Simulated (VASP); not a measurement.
Input of a VASP 6.6.1 run:

Contents of INCAR:

```
PREC = Accurate
ENCUT = 600
EDIFF = 1E-7
ISMEAR = 0
SIGMA = 0.05
LREAL = F
LASPH = T
NELM = 100
ALGO = Normal
ISIF = 3
LWAVE = F
LCHARG = F
METAGGA = SCAN
LMIXTAU = T
IBRION = 2
NSW = 40
EDIFFG = -0.02
```

File KPOINTS:

```
regular mesh
0
Gamma
  8 8 8
```

The input POSCAR:

```
TiAs
1.0
    0.0000000000      2.8815700000      2.8815700000
    2.8815700000      0.0000000000      2.8815700000
    2.8815700000      2.8815700000      0.0000000000
Ti As
1 1
Direct
    0.0000000000      0.0000000000      0.0000000000
    0.7500000000      0.7500000000      0.7500000000
```

Potentials or basis: VASP PAW PBE potentials, release 64 (Ti_sv, As).

Launch:

```sh
$ cat potpaw_PBE.64/Ti_sv/POTCAR potpaw_PBE.64/As/POTCAR > POTCAR
$ mpirun -np 1 vasp_std > vasp.out
```

Task: Estimate the band gap on the k mesh.

Result: None (metal or under the smearing width).

Task: Predict the relaxed volume.

Result: 23.55 Å³/atom.

Final structure:
```
CELL_PARAMETERS angstrom
0.00000 2.86641 2.86641
2.86641 0.00000 2.86641
2.86641 2.86641 0.00000
ATOMIC_POSITIONS crystal
Ti 0.00000 0.00000 0.00000
As 0.75000 0.75000 0.75000
```

Caveat: the PAW data sets were made with another functional, which shifts forces and pressure a little.

Timing: the SCAN cell relaxation behind this (2 atoms in its input) needed 4 min of wall time on one MPI rank of Intel Xeon 6975P-C (Granite Rapids). The host was shared, so the time is rough.
